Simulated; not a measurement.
The calculation used DFT PBE, scalar-relativistic, plane waves, PAW. Settings: cutoff 420 eV, Γ-centred meshes spaced at most about 0.3 Å⁻¹, and about 0.25 Å⁻¹ or finer for metals (2π included), Gaussian smearing. No spin polarisation.

Temperature and zero-point effects are left out.

Compare these two cells of Sn3W, each relaxed at this level.

A.

Space group Pm-3n (No. 223). a = 5.573 Å, b = 5.573 Å, c = 5.573 Å, α = 90.00°, β = 90.00°, γ = 90.00°
```
atom  site  symmetry       x       y       z
  Sn    6c     -4m.2  0.2500  0.0000  0.5000
   W    2a      m-3.  0.0000  0.0000  0.0000
```

B.

Space group P6/mmm (No. 191). a = 5.056 Å, b = 5.056 Å, c = 5.302 Å, α = 90.00°, β = 90.00°, γ = 120.00°
```json
{"atom": "Sn", "site": "1b", "symmetry": "6/mmm", "x": "0.0000", "y": "0.0000", "z": "0.5000"}
{"atom": "Sn", "site": "2c", "symmetry": "-6m2", "x": "0.3333", "y": "0.6667", "z": "0.0000"}
{"atom": "W", "site": "1a", "symmetry": "6/mmm", "x": "0.0000", "y": "0.0000", "z": "0.0000"}
```

Question: Which form is favoured at zero pressure, and by what margin per atom?

Answer: B is lower, by 56 meV/atom. A has the A15 type, space group Pm-3n (No. 223), 21.6 Å³/atom and no gap on its mesh; B has the Li3N type, space group P6/mmm (No. 191), 29.3 Å³/atom and no gap. Counting all near atoms (those within 1.25 times the shortest distance at each site; a plus sign parts nearer from farther groups; a slash parts the counts of unlike sites), A has Sn 2+12, W 12 and B has Sn 2/6, W 2+6. The lower one is the more open, so pressure narrows the difference. Even the lower one lies +0.57 eV/atom against the reference forms of the elements (uncorrected), so neither is stable at this level. In A, Sn is surrounded by 2 Sn at 2.79 Å, 4 W at 3.12 Å and 8 Sn at 3.41 Å; W has 12 Sn at 3.12 Å. In B, around Sn on a site of symmetry 6/mmm lie 2 W at 2.65 Å; Sn on a site of symmetry -6m2 is surrounded by 3 W at 2.92 Å and 3 Sn at 2.92 Å; W has 2 Sn at 2.65 Å and 6 Sn at 2.92 Å. Both come from invented guesses. The lowest form computed isn't among them: it has the ReO3 type, space group Pm-3m (No. 221), 36.8 Å³/atom and lies 156 meV/atom below the best shown.

These runs have no spin–orbit coupling, which can matter for W. Cells relaxed within their symmetry can be saddle points. Some candidate types were left out of the draw beforehand, so a known form may be missing.
